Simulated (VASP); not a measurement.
# From an unnamed-code input to VASP: KH (rocksalt)

Unnamed-code input

```yaml
crystal:
  lattice:
    - [0.0, 2.8471059738, 2.8471059738]
    - [2.8471059738, 0.0, 2.8471059738]
    - [2.8471059738, 2.8471059738, 0.0]
  atoms:
    - { symbol: K, position: [0.0, 0.0, 0.0] }
    - { symbol: H, position: [0.5, 0.5, 0.5] }
kpoints:
  mp_grid: { grid: [8, 8, 8] }
hamiltonian:
  xc: pbesol
scf:
  occupations: { method: fermi_dirac, width: 0.02 }
relax:
  f_tol: 0.005
  cell: {}
```

Task: Which VASP files do the same job?

Result: 

INCAR

```
PREC = Accurate
NELM = 120
ISIF = 3
LCHARG = .FALSE.
SIGMA = 0.02
IBRION = 2
ENCUT = 600
EDIFF = 1E-7
NBANDS = 12
LREAL = .FALSE.
EDIFFG = -5E-3
NSW = 40
LASPH = .TRUE.
GGA = PS
LWAVE = .FALSE.
ISMEAR = -1
```

KPOINTS

```
KPOINTS created by Atomic Simulation Environment
0
Gamma
8 8 8
0 0 0
```

POSCAR

```
K  H
 1.0000000000000000
    -0.0000000000000000    2.8471059738324009    2.8471059738324009
     2.8471059738324009   -0.0000000000000000    2.8471059738324009
     2.8471059738324009    2.8471059738324009   -0.0000000000000000
 K   H
   1   1
Cartesian
 -0.0000000000000000 -0.0000000000000000 -0.0000000000000000
  2.8471059738324009  2.8471059738324009  2.8471059738324009
```

VASP ran with the recommended PBE PAW datasets (10 valence electrons in the cell). Other inputs would serve too.

|  | unnamed code | VASP |
| --- | --- | --- |
| relaxed cell vector lengths | 3.962, 3.962, 3.962 Å | 3.964, 3.964, 3.964 Å |
| relaxed cell volume | 43.99 Å³ | 44.05 Å³ |

Each program uses its own PAW datasets. VASP's cell holds 10 valence electrons and the unnamed code's 10.

The PBEsol relaxation behind this (2 atoms in its input) needed 20 s (wall time) on one MPI rank of Intel Xeon Platinum 8488C. The command was `mpirun -np 1 vasp_std`. The host was shared with other jobs, which can slow a run.
